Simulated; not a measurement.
Level of theory: DFT PBE, scalar-relativistic, plane waves, PAW. Settings: cutoff 420 eV, Γ-centred meshes spaced at most about 0.3 Å⁻¹, and about 0.25 Å⁻¹ or finer for metals (2π included), Gaussian smearing. No spin polarisation.

All energies are static (0 K, no zero-point motion).

Question: Order these relaxed structures of Al₅Cl by energy, lowest first, with the energy over the lowest of them.
A.

```xyz
6
Lattice="0.0000 3.8774 3.8774 3.8774 0.0000 3.8774 3.8774 3.8774 0.0000" Properties=species:S:1:pos:R:3 pbc="T T T"
Al    4.8460    4.8460    2.9088
Al    2.9088    4.8460    4.8460
Al    5.8161    5.8161    5.8161
Al    2.9088    2.9088    2.9088
Al    4.8460    2.9088    4.8460
Cl    0.0000    0.0000    0.0000
```

B.

```xyz
6
Lattice="3.0074 0.0000 0.0000 0.0000 3.0074 0.0000 0.0000 0.0000 11.7430" Properties=species:S:1:pos:R:3 pbc="T T T"
Al    1.5037    1.5037    3.9596
Al    1.5037    1.5037    7.7834
Al    0.0000    0.0000    2.0946
Al    0.0000    0.0000    9.6484
Al    0.0000    0.0000    5.8715
Cl    1.5037    1.5037    0.0000
```

C.

```xyz
6
Lattice="5.0360 0.0000 0.0000 -2.5180 4.3613 0.0000 0.0000 0.0000 4.9292" Properties=species:S:1:pos:R:3 pbc="T T T"
Al    0.0000    2.9076    0.0000
Al   -1.6367    2.8348    2.4646
Al    3.2733    0.0000    2.4646
Al    0.8813    1.5265    2.4646
Al    2.5180    1.4538    0.0000
Cl    0.0000    0.0000    0.0000
```

Answer: B (0 meV/atom), C (73 meV/atom), A (164 meV/atom). Forms: B P4/mmm; C P-62m; A F-43m. Counting Al atoms around Cl (those within 1.25 times the shortest such distance or 1.15 times the sum of covalent radii, 1.27 where that leaves under three; the shortest distance is added where it exceeds 1.18 times the sum of covalent radii): B has Cl 8 from 3.0 Å; C has Cl 12 from 2.9 Å; A has Cl 16 from 3.2 Å. All come from invented guesses.

Cells relaxed within their symmetry can be saddle points. Some candidate types were left out of the draw beforehand, so a known form may be missing.
